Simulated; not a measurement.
Method: DFT PBE, scalar-relativistic, plane waves, PAW. The screen uses 420 eV, coarse Γ-centred meshes (up to 0.6 Å⁻¹ on the start cell), Gaussian smearing of 0.15 eV, tolerances of 0.08 eV/Å and 0.8 GPa and 16 steps at most, with the symmetry of each start kept. No spin polarisation. Energies are free energies per atom, good to some tens of meV/atom, end volumes are rough, and groups of ends are read at 0.1 Å.

Two unrelaxed guesses for AlN:

A.

Space group Fm-3m (No. 225). a = 4.646 Å, b = 4.646 Å, c = 4.646 Å, α = 90.00°, β = 90.00°, γ = 90.00°
| atom | site | symmetry | x | y | z |
| --- | --- | --- | --- | --- | --- |
| Al | 4b | m-3m | 0.5000 | 0.0000 | 0.0000 |
| N | 4a | m-3m | 0.0000 | 0.0000 | 0.0000 |

B.

Space group I4/mmm (No. 139). a = 3.862 Å, b = 3.862 Å, c = 3.340 Å, α = 90.00°, β = 90.00°, γ = 90.00°
```
atom  site  symmetry       x       y       z
  Al    2a     4/mmm  0.0000  0.0000  0.0000
   N    2b     4/mmm  0.0000  0.0000  0.5000
```

**Question.** Which is lower as given, and which after relaxing?

**Answer.** As given, A is lower by 0.18 eV/atom. Relaxed, both fall into the same structure. A goes from Fm-3m at 12.5 Å³/atom to Fm-3m at 8.4 Å³/atom and gains 0.79 eV/atom. B goes from I4/mmm at 12.5 Å³/atom to Fm-3m at 8.4 Å³/atom and gains 0.97 eV/atom. The closest pair in A goes from Al–N at 2.32 Å to Al–N at 2.04 Å. The closest pair in B goes from Al–N at 1.67 Å to Al–N at 2.03 Å. At the end, in A: Al is surrounded by 6 N at 2.04 Å; N is surrounded by 6 Al at 2.04 Å. The lowest end among all the guesses of this search lies 0.15 eV/atom under the better of the two.

Run times: of two of the runs behind this (PBE cell relaxation; inputs of 2 atoms), the shorter took 2.5 s of wall time and the longer 5.2 s, on one thread of Arm Neoverse V1. Launch command: `dft run input.yaml --threads 1 --pin off --max-ram 2560MiB --backend cpu --events-out ev --progress --plain --runs-dir out`. The hosts were shared, so the times are rough. The program was a development build.
